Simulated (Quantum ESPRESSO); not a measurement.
Runs of Quantum ESPRESSO 7.5 on PtI2. Symmetry: P-3m1, No. 164, trigonal system. Conventional cell: a = 4.277 Å, b = 4.277 Å, c = 6.899 Å, α = 90.00°, β = 90.00°, γ = 120.00°. Pt (site symmetry -3m) has 6 I at 3.02 Å as nearest neighbours. I (site symmetry 3m) is surrounded by 3 Pt at 3.02 Å. The cell comes from a database or a generator and needn't be the stable form of this composition.

```tsv
task	spin	U	magnetic state asked for	iterations with occupations held	dos occupations	gap on the mesh (eV)	moment (μB)	largest force (eV/Å)
single point	off	Pt d U = 8 eV	nm	5	-	none	-	1.29
single point	collinear, zero start	Pt d U = 8 eV	nm_spin	-	-	none	0.00	(b)
projected density of states	collinear, ferromagnetic start	Pt d U = 2 eV	free	-	tetrahedra_opt	0.55	2.00	1.44
single point	collinear, ferromagnetic start	Pt d U = 7 eV	free	8	-	(a)	2.00	1.27
```

Alike in all rows: level PBE+U; potentials or basis JTH 2.0 PBE; cell as given; k mesh 2 × 2 × 2; cutoff (eV) 490; smearing gaussian 0.05 eV; the mesh is coarse, so values aren't converged.

Q: Estimate the missing entries.

A: (a) 1.06; (b) 1.28.

Caveats: all runs use coarse meshes; forces of over 1 eV/Å show positions far from the minimum, so gaps and moduli don't describe the material at rest; spin-orbit coupling is left out, which moves the levels of the heavy elements (some runs); U without spin polarisation on a metal has little footing (some runs).

A k mesh can miss the band edges, and the runs leave out spin-orbit coupling on I, Pt.

A gap of «none» marks a metal or a gap under the smearing width.

Time and hardware: 4 timed runs behind this (inputs of 3 atoms) took 89 s to 3.3 min of wall time each, on one thread of Arm Neoverse V1. The hosts were shared with other jobs, which can slow a run.
